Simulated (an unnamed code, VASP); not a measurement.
# Two plane-wave programs on As

```
As
1.0
     4.34186    0.00000    0.00000
    -2.17093    3.76016    0.00000
     0.00000    0.00000    4.92389
As
4
Cartesian
  0.0000 2.5068 1.1165
  0.0000 2.5068 3.8074
  2.1709 1.2534 3.8074
  2.1709 1.2534 1.1165
```

Alike in both runs: task relaxation of cell and atoms; functional PBE; k mesh 6 × 6 × 4; occupations gaussian, width 0.1 eV; no spin polarisation.

```csv
,VASP,unnamed code
version,VASP 6.6.1,unnamed code
potentials or method,"VASP PAW PBE potentials, release 64 (As)","scalar-relativistic, plane waves, PAW"
plane-wave cutoff (eV),600,420
valence electrons in the cell,20,60
```

VASP gave:

```
gap on the k mesh at the Fermi level, each at its own relaxed structure (eV) : none
relaxed volume (Å³/atom)                                                     : 25.39
relaxed cell length with the largest relative difference (Å)                 : 5.565
energy change over the relaxation (meV/atom)                                 : -527
```

Question: What did the unnamed code give for the same quantities?

Answer: gap on the k mesh at the Fermi level, each at its own relaxed structure (eV): none; relaxed volume (Å³/atom): 25.36; relaxed cell length with the largest relative difference (Å): 5.561; energy change over the relaxation (meV/atom): -512.

A gap of «none» marks a metal or a gap that the smearing closes. The two sets of potentials don't hold the same shells in valence.

Caveats: the volume moved by over 15 % (VASP).

Cost of the runs:

- unnamed code: 58 s of wall time on 1 thread of an Arm Neoverse N1, started by `dft run input.yaml --threads 1 --pin off --max-ram 2560MiB --backend cpu --events-out ev --progress --plain --runs-dir out`.

Each time is that of a single run on a host shared with other jobs, which can slow it. The unnamed code's time covers its whole relaxation, of 8 steps. The unnamed code was a development build. These times show the scale of the cost.
